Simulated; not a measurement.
# CrN: levels along high-symmetry lines

```
CELL_PARAMETERS angstrom
0.00000 2.07311 2.07311
2.07311 0.00000 2.07311
2.07311 2.07311 0.00000
ATOMIC_POSITIONS crystal
Cr 0.00000 0.00000 0.00000
N 0.50000 0.50000 0.50000
```

Atom numbers follow the list: Cr1, N2.

The cell was built from the rocksalt type and relaxed in the same program, and has space group Fm-3m; it needn't be a known or the stable phase.

The magnetic state is the one reached from the start moments; no search over orders was made, so it needn't be the ground state.

These are results of DFT, PBE, all-electron LAPW, scalar-relativistic, not measurements.

The runs use a Γ-centred 13×13×13 k mesh, Fermi–Dirac smearing of 0.08 eV, basis error target 1 meV/atom, spin-polarised from start moments Cr1 3 μB, ending with a cell moment of 2.48 μB.

Points in fractions of the reciprocal vectors of this cell: Γ (0, 0, 0), X (0.5, 0, 0.5), U (0.625, 0.25, 0.625), K (0.375, 0.375, 0.75), L (0.5, 0.5, 0.5), W (0.5, 0.25, 0.75). The path joins them by straight lines in the order Γ–X–U–K–Γ–L–W–X; legs that retrace an earlier one aren't tabulated. Energies are in eV from the Fermi level.

Q: Metal or insulator at this level of theory?

A: No gap opens: metallic or semimetallic.

Q: Tabulate bands 9 to 14 of the spin-up channel, counted from the lowest band of the run, along the path.

A: 
| k (1/Å) | point | band 9 | band 10 | band 11 | band 12 | band 13 | band 14 |
| --- | --- | --- | --- | --- | --- | --- | --- |
| 0.00 | Γ | -2.45 | -1.63 | -1.63 | -1.63 | -1.16 | -1.16 |
| 0.38 |  | -3.11 | -2.74 | -1.05 | -0.76 | -0.76 | 0.93 |
| 0.76 |  | -3.54 | -3.38 | -0.78 | -0.03 | -0.03 | 1.99 |
| 1.14 |  | -3.45 | -3.45 | -0.50 | -0.11 | -0.11 | 2.00 |
| 1.52 | X | -3.26 | -3.26 | -0.38 | -0.37 | -0.37 | 1.56 |
| 1.65 |  | -3.44 | -3.06 | -0.38 | -0.35 | -0.14 | 1.57 |
| 1.78 |  | -3.83 | -2.68 | -0.43 | -0.28 | 0.43 | 1.59 |
| 1.92 |  | -4.28 | -2.25 | -0.52 | -0.19 | 1.17 | 1.59 |
| 2.05 | U | -4.69 | -1.80 | -0.63 | -0.08 | 1.56 | 1.95 |
| 2.28 |  | -5.05 | -1.37 | -0.70 | -0.11 | 1.51 | 2.22 |
| 2.52 |  | -5.31 | -0.91 | -0.89 | -0.18 | 1.50 | 2.27 |
| 2.75 |  | -5.05 | -1.37 | -0.70 | -0.11 | 1.51 | 2.22 |
| 2.98 | K | -4.69 | -1.80 | -0.63 | -0.08 | 1.56 | 1.95 |
| 3.38 |  | -5.39 | -1.14 | -0.65 | 0.17 | 1.24 | 3.80 |
| 3.78 |  | -4.89 | -1.75 | -0.77 | -0.04 | 0.71 | 3.54 |
| 4.18 |  | -3.54 | -2.25 | -1.58 | -0.79 | -0.09 | 1.31 |
| 4.59 | Γ | -2.45 | -1.63 | -1.63 | -1.63 | -1.16 | -1.16 |
| 4.91 |  | -3.27 | -2.06 | -2.06 | -1.23 | 0.46 | 0.46 |
| 5.24 |  | -4.57 | -1.57 | -1.57 | -0.76 | 2.24 | 2.24 |
| 5.57 |  | -5.41 | -1.02 | -1.02 | -0.16 | 3.61 | 3.61 |
| 5.90 | L | -5.70 | -0.77 | -0.77 | 0.20 | 4.14 | 4.14 |
| 6.17 |  | -5.60 | -0.86 | -0.79 | 0.12 | 3.49 | 3.87 |
| 6.43 |  | -5.37 | -0.97 | -0.87 | -0.03 | 2.43 | 3.14 |
| 6.70 |  | -5.31 | -0.91 | -0.89 | -0.18 | 1.50 | 2.27 |
| 6.97 | W | -5.59 | -0.78 | -0.78 | -0.37 | 1.09 | 1.87 |
| 7.16 |  | -5.33 | -1.30 | -0.48 | -0.37 | 0.99 | 1.80 |
| 7.35 |  | -4.64 | -2.01 | -0.37 | -0.37 | 0.63 | 1.67 |
| 7.54 |  | -3.75 | -2.77 | -0.37 | -0.36 | 0.02 | 1.58 |
| 7.73 | X | -3.26 | -3.26 | -0.38 | -0.37 | -0.37 | 1.56 |

Timing: the run behind this (2 atoms in its input) took 39 s of wall time on one thread (processor not recorded). The program was a development build.
